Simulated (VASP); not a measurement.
VS2:

```xyz
3
Lattice="1.7852 1.0307 5.3972 -1.7852 1.0307 5.3972 0.0000 -2.0613 5.3972" Properties=species:S:1:pos:R:3 pbc="T T T"
V     0.0000    0.0000    0.0000
S     0.0000    0.0000    4.0803
S     0.0000    0.0000   12.1114
```

The cell was built by a generator and needn't be a form met in nature.

Program: VASP 6.6.1. Alike in all runs: task single point; spin collinear, ferromagnetic start; cell as given; k mesh 6 × 6 × 6; cutoff (eV) 520; smearing gaussian 0.05 eV.

Order these runs on this cell by their pressure, lowest first.
A. level LDA+U; potentials or basis VASP PAW LDA potentials, release 64 (V_sv, S); U V d U = 4 eV
B. level PBE+U; potentials or basis VASP PAW PBE potentials, release 64 (V_sv, S); U V d U = 3 eV; fixed moment (μB) 2
C. level PBE+U; potentials or basis VASP PAW PBE potentials, release 64 (V_sv, S); U V d U = 2 eV; fixed moment (μB) 2

A (-8.8 GPa), C (-2.7 GPa), B (-0.9 GPa).

Caveats: the total moment is fixed, so each spin has its own Fermi level (some runs).

Wall-clock times with 3 atoms in the input: PBE+U single point (2 runs), 2.2 to 2.9 min each; LDA+U single point, 3.3 min. They ran on one MPI rank of Intel Xeon 6975P-C (Granite Rapids). The times give a sense of scale, and aren't a controlled comparison. The hosts were shared with other jobs.
